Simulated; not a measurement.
Ni (fcc)

Computed with an electronic-structure code (plane waves, PAW, 500 eV cutoff): r²SCAN, scalar-relativistic, collinear spin, Γ-centred 20×20×20 mesh, 0.05 eV Gaussian smearing; PAW files: the program's generated set soft_2.

```
Ni
1.0
     0.00000    1.73942    1.73942
     1.73942    0.00000    1.73942
     1.73942    1.73942    0.00000
Ni
1
Direct
  0.00000 0.00000 0.00000
```

The geometry is fixed. Moments are started on Ni in several ways. q is the propagation vector of an order in a doubled cell, in units of this cell's reciprocal vectors; doubled cells take an equivalent mesh or are counted from a ferromagnetic run in the same cell, unless said otherwise. Energies count from the first row, the state in which the cell was relaxed.

The starts:
- ferromagnetic
- no spin polarisation
- antiparallel, q = (0, 0, 1/2)
- small parallel moments

**Question.** Which start ends lowest, and how far above it lies the solution without spin polarisation?

**Answer.** Lowest, alike within 0.5 meV/atom: ferromagnetic; antiparallel, q = (0, 0, 1/2) (which ended parallel); small parallel moments (which grew into the full parallel moments). Without spin polarisation the energy is 123 meV/atom higher.

```csv
start,largest typed moment (μB),ΔE (meV/atom),gap on the mesh (eV),P (GPa),final spin moments (μB)
ferromagnetic,0.89,0.0,metal,0.0,Ni 0.82
no spin polarisation,0.00,122.5,metal,-3.1,none
"antiparallel, q = (0, 0, 1/2)",0.80,0.0,metal,0.0,Ni 0.82
small parallel moments,0.50,0.0,metal,0.0,Ni 0.82
```

1 further start is left out (unconverged or without a whole record).

These starts lost their opposed signs and ended with parallel moments: antiparallel, q = (0, 0, 1/2).

r²SCAN tends to overstate moments and magnetic energies in metals.

Without spin polarisation the pressure is 3.1 GPa lower than in the lowest state, so the magnetic solution wants the larger cell.

Only orders that fit these small cells were tried.

The run wasn't fully tested for a lower electronic state. Site moments are of spin, integrated over atomic spheres.

Timing: 5 of the runs behind this (r2SCAN single point) took 3.4 s to 7 min of wall time each (median 12 s), on 2 threads (processor not recorded). The program was a development build.
